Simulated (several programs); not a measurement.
# What each method gives for CrO2 (2H monolayer)

A free-standing 2H monolayer of CrO2, relaxed with r2SCAN in the unnamed code, was computed with several methods. In-plane lattice: a = 2.599 Å, b = 2.599 Å, γ = 120.0°; thickness between the outer nuclei 2.29 Å. Cr has 6 O at 1.89 Å and 6 Cr at 2.60 Å; O has 3 Cr at 1.89 Å. Computed, not measured; no magnetism was allowed, and whether the structure is a known phase isn't checked.

```
Cr O
1.0
     2.59922    0.00000    0.00000
    -1.29961    2.25099    0.00000
     0.00000    0.00000   28.81477
Cr O
1 2
Direct
  0.33333 0.66667 0.31234
  0.66667 0.33333 0.35208
  0.66667 0.33333 0.27260
```
Periodic in the plane only; c spans the vacuum.

Gaps and times are for a single point on this cell. Times are rough, from shared hosts (AMD EPYC 7R13 Processor; Arm Neoverse N1; NVIDIA H100 80GB HBM3), and each method has its own mesh and cell size. PM6 (MOPAC), PM7 (MOPAC), GFN1-xTB (tblite), GFN2-xTB (tblite) treat a cluster of cells at its zone centre, which samples few k points: where these miss a band edge, the gap comes out too large for that reason alone. Gaps from k meshes are read at a limited set of points (mesh, symmetry points, PBE's band edges), so each method's own least gap may be somewhat smaller. xTB and the PM methods were fitted mostly to molecules, and can miss a solid's gap by electronvolts. Minimal bases can be far off for gaps. Times of the plane-wave ladder aren't listed, since it ran on unlike processors and cards. The open d shell was run without spin, which may not be the ground state of these methods, hybrids least of all. GLLB-SC's gap includes the derivative discontinuity. d marks a direct gap, i an indirect one (no mark: not told apart), a dash a value that wasn't computed or didn't pass its checks.

| method | kind | gap (eV) | atoms computed | processor time |
| --- | --- | --- | --- | --- |
| GFN1-xTB (tblite) | tight binding | 0.68 | cluster | – |
| GFN2-xTB (tblite) | tight binding | 0.19 | cluster | – |
| light PBE (260 eV and a coarse mesh) | light plane-wave | 0.42 i | 3 | 3.7 s |
| PM7 (MOPAC) | semi-empirical | 5.56 | cluster | – |
| LDA | semilocal | 0.40 i | 3 | – |
| PM6 (MOPAC) | semi-empirical | 4.39 | cluster | – |
| PBE | semilocal | 0.41 i | 3 | – |
| PBE/single zeta (GPAW) | small basis | overlap 0.23 | 3 | – |
| r2SCAN0 | hybrid | 1.65 i | 3 | – |
| LC-ωPBE | hybrid | 5.39 i | 3 | – |
| HSE06 | hybrid | 0.94 i | 3 | – |
| r2SCAN | semilocal | 0.43 i | 3 | – |
| PBE0 | hybrid | 1.64 i | 3 | – |
| GLLB-SC (GPAW) | model potential | 0.49 | 3 | – |
